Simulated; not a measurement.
Method: DFT PBE, scalar-relativistic, plane waves, PAW. Several structures of Ge2As3 were relaxed, and the powder pattern of one of them was computed from 10° to 70° in 2θ (λ = 1.5406 Å; lines under 1 % are left out).

Cu Kα1 powder pattern (kinematic, no thermal factors).
| 2θ (°) | relative intensity |
| --- | --- |
| 20.09 | 26 |
| 24.67 | 40 |
| 28.57 | 6 |
| 35.17 | 12 |
| 40.84 | 100 |
| 45.92 | 6 |
| 48.30 | 19 |
| 50.59 | 2 |
| 54.97 | 7 |
| 59.13 | 17 |
| 63.11 | 3 |
| 65.05 | 8 |
| 66.96 | 2 |

Question: Which structure gives it?
A.

Space group Pn-3m:1 (No. 224). a = 6.245 Å, b = 6.245 Å, c = 6.245 Å, α = 90.00°, β = 90.00°, γ = 90.00°
```csv
atom,site,symmetry,x,y,z
Ge,4b,.-3m,0.2500,0.2500,0.2500
As,6d,-42.m,0.0000,0.5000,0.5000
```

B.

Space group R-3m:H (No. 166). a = 3.837 Å, b = 3.837 Å, c = 23.937 Å, α = 90.00°, β = 90.00°, γ = 120.00°
```
atom  site  symmetry       x       y       z
  Ge    6c        3m  0.6667  0.3333  0.7310
  As    3a       -3m  0.0000  0.0000  0.0000
  As    6c        3m  0.3333  0.6667  0.8648
```

C.

Space group P-3m1 (No. 164). a = 4.499 Å, b = 4.499 Å, c = 6.809 Å, α = 90.00°, β = 90.00°, γ = 120.00°
```json
{"atom": "Ge", "site": "2d", "symmetry": "3m.", "x": "0.3333", "y": "0.6667", "z": "0.1432"}
{"atom": "As", "site": "1a", "symmetry": "-3m.", "x": "0.0000", "y": "0.0000", "z": "0.0000"}
{"atom": "As", "site": "2d", "symmetry": "3m.", "x": "0.3333", "y": "0.6667", "z": "0.5221"}
```

D.

Space group P4/mmm (No. 123). a = 3.749 Å, b = 3.749 Å, c = 7.269 Å, α = 90.00°, β = 90.00°, γ = 90.00°
```json
{"atom": "Ge", "site": "2e", "symmetry": "mmm.", "x": "0.0000", "y": "0.5000", "z": "0.5000"}
{"atom": "As", "site": "1c", "symmetry": "4/mmm", "x": "0.5000", "y": "0.5000", "z": "0.0000"}
{"atom": "As", "site": "2g", "symmetry": "4mm", "x": "0.0000", "y": "0.0000", "z": "0.8129"}
```

Answer: A. Its strongest line, at 2θ = 40.84°, has d = λ/(2 sin θ) = 2.208 Å and is the (2 2 0) reflection of the conventional Pn-3m cell with a = 6.245 Å. The others have their strongest lines at 32.8° (B); 40.0° (C); 36.0° (D).

The cells needn't be stable.
